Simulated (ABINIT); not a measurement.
MoAs2:

```
Mo As
1.0
     0.00000    3.08584    3.08584
     3.08584    0.00000    3.08584
     3.08584    3.08584    0.00000
Mo As
1 2
Cartesian
  0.0000 0.0000 0.0000
  4.6288 4.6288 4.6288
  1.5429 1.5429 1.5429
```

The cell was built by a generator and needn't be a form met in nature.

| Quantity | Value |
| --- | --- |
| Program | ABINIT 10.8.3 (patched build) |
| Task | relaxation of cell and atoms |
| Functional | BLYP |
| Potentials or basis | PseudoDojo NC SR PBE v0.4.1 standard |
| Cutoff | 1143 eV |
| k mesh | 6 × 6 × 6 |
| Occupations | fermi-dirac, width 0.05 eV |
| Spin | no spin polarisation |

At the start: pressure 4.7 GPa; volume 19.59 Å³/atom.

Q: How do energy, volume and symmetry change on relaxing?

A: Over 5 steps the energy falls by 11.9 meV/atom and the volume is 20.44 Å³/atom (+4.3 %); space group Fm-3m (No. 225, to 0.05 Å).

The path:
```csv
step,energy change (eV),largest force (eV/Å),pressure (GPa),volume (Å³)
1,0.0000,0.0000,4.68,58.77
2,-0.0202,0.0000,3.00,59.61
3,-0.0355,0.0000,0.16,61.21
4,-0.0356,0.0000,0.01,61.30
5,-0.0356,0.0000,0.00,61.31
```

Final structure:
```
Mo As
1.0
     0.00000    3.12962    3.12962
     3.12962    0.00000    3.12962
     3.12962    3.12962    0.00000
Mo As
1 2
Direct
  0.00000 0.00000 0.00000
  0.75000 0.75000 0.75000
  0.25000 0.25000 0.25000
```

Caveat: the potentials were made for another functional, which shifts forces and pressure.

Time and hardware: the BLYP cell relaxation behind this (3 atoms in its input) needed 9.9 min on one thread of Arm Neoverse V1. The command was `abinit run.abi > log 2>&1`. The host was shared with other jobs, which can slow a run.
